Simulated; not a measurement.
The cell is Na2BrF as one 4-atom ordering (R-3m) on the rocksalt lattice; cell and atoms were relaxed with r2SCAN. The symmetry is R-3m (No. 166, trigonal); a = 3.760 Å, c = 18.383 Å in the conventional setting, 18.75 Å³ an atom. F has 6 Na at 2.49 Å; Br has 6 Na at 2.85 Å; Na has 3 F at 2.49 Å and 3 Br at 2.85 Å.

4 runs of the program on this cell differ in the functional (and in the settings that go with it). Levels are in eV from each run's valence top; v1 is the last filled band, c1 the first empty one.

Run A, mean stress +1.6 GPa (compression positive):
```
point     v5     v3     v1    c1    c2    c3
    Γ  -2.80  -1.55   0.00  3.16  6.82  9.81
    T  -2.79  -2.37  -0.01  4.83  5.89  8.10
   H₂  -3.19  -1.96  -1.38  7.16  7.28  8.51
```

Run B, mean stress 0.0 GPa (compression positive):
```
point     v5     v3     v1    c1    c2     c3
    Γ  -2.97  -1.63   0.00  3.81  7.59  10.67
    T  -2.97  -2.37  -0.01  5.44  6.72   8.71
   H₂  -3.34  -2.00  -1.43  7.87  7.88   9.25
```

Run C, mean stress +0.7 GPa (compression positive):
```
point     v5     v3     v1    c1    c2     c3
    Γ  -3.58  -1.80   0.00  5.14  8.79  12.06
    T  -3.58  -2.48  -0.01  6.88  7.91  10.09
   H₂  -3.96  -2.20  -1.48  9.22  9.32  10.59
```

Run D, mean stress +0.7 GPa (compression positive):
```
point     v5     v3     v1    c1    c2     c3
    Γ  -3.55  -1.79   0.00  4.42  8.08  11.31
    T  -3.54  -2.45  -0.01  6.13  7.20   9.36
   H₂  -3.92  -2.17  -1.47  8.48  8.59   9.84
```

**Question.** Match the runs to PBE, r2SCAN, HSE06, PBE0.

**Answer.** A is PBE, B is r2SCAN, C is PBE0, D is HSE06. In order of the gap: PBE 3.16, r2SCAN 3.81, HSE06 4.42, PBE0 5.14 eV. The stress vanishes for r2SCAN, which relaxed the cell.

Spin-unpolarised throughout. Whether this structure exists isn't addressed.

The runs are scalar-relativistic, without spin-orbit coupling.

The program warns that its thresholds are loose for a hybrid's stress.

Wall times with 4 atoms in the input: PBE band structure, 4.8 s; r2SCAN single point, 7.5 s; PBE relaxation, 29 s; r2SCAN relaxation, 34 s; PBE0 single point, 4.3 min; HSE06 single point, 4.5 min. They ran on 2 threads (processor not recorded). The times give a sense of scale, and aren't a controlled comparison. The program was a development build.
